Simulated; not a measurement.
A generator proposed this cell of CrTe3.

```
CELL_PARAMETERS angstrom
5.06918 0.00000 0.00000
-2.53459 4.39004 0.00000
0.00000 0.00000 5.35000
ATOMIC_POSITIONS crystal
Cr 0.00000 0.00000 0.00000
Te 0.00000 0.00000 0.50000
Te 0.33333 0.66667 0.00000
Te 0.66667 0.33333 0.00000
```

The calculation used DFT PBE, scalar-relativistic, plane waves, PAW. Plane waves to 420 eV, a k mesh through Γ of 6×6×4 on the computed 4-atom cell and Gaussian smearing (0.10 eV); collinear spin from starting moments 3.0 0.0 0.0 0.0 μB.

Formation energies are uncorrected and refer to the elements' standard structures at the same level.

Question: Estimate its pressure, forces and energy as it stands.

Answer: The pressure is 1.1 GPa (the mean over three directions, positive in compression), the largest force is 0.00 eV/Å (symmetry fixes the atoms), and the energy is +0.42 eV/atom against the elements. The shortest distance is 2.67 Å.

Question: How much does it gain on relaxing, and where does it end?

Answer: Relaxing gains under 0.1 eV/atom (the start's value is from the coarse mesh, so the gain is rough) in 6 ionic steps and ends at +0.40 eV/atom on the finer mesh. The symmetry stays P6/mmm (No. 191). The end has the anti-Li3N type. The volume per atom grows by 2.3 %, from 29.8 to 30.4 Å³. The shortest distance goes from 2.67 Å (Cr–Te) to 2.56 Å (Cr–Te). Conventional cell: a = 5.236 Å, c = 5.129 Å. Cr is surrounded by 2 Te at 2.56 Å and 6 Te at 3.02 Å; Te on a site of symmetry 6/mmm is surrounded by 2 Cr at 2.56 Å; Te on a site of symmetry -6m2 is surrounded by 3 Cr at 3.02 Å and 3 Te at 3.02 Å.

The last run used collinear spin, a 12×12×10 mesh (in the run's order of axes) for its 4-atom cell and Gaussian smearing of 0.10 eV. Spin–orbit coupling, which can matter for Te, is left out. The reference form of Te is held partly by dispersion forces, which this level lacks. The magnetic state reached may not be the lowest. The relaxation can't lower the symmetry of the start. Symmetry constrained the relaxation, so the result can be a saddle point. Another cell of CrTe3 relaxed alike, in P4/mmm, lies 240 meV/atom lower, so this cell isn't the stable form at this level.

Wall times with 4 atoms in the input, where recorded: PBE single point, 14 s; PBE cell relaxation (2 runs), 2.5 to 6.8 min each. They ran on one thread of Arm Neoverse V2. Launch command: `dft run input.yaml --threads 1 --pin off --max-ram 2560MiB --backend cpu --events-out ev --progress --plain --runs-dir out`. The times give a sense of scale, and aren't a controlled comparison. The hosts were shared with other jobs. The program was a development build.
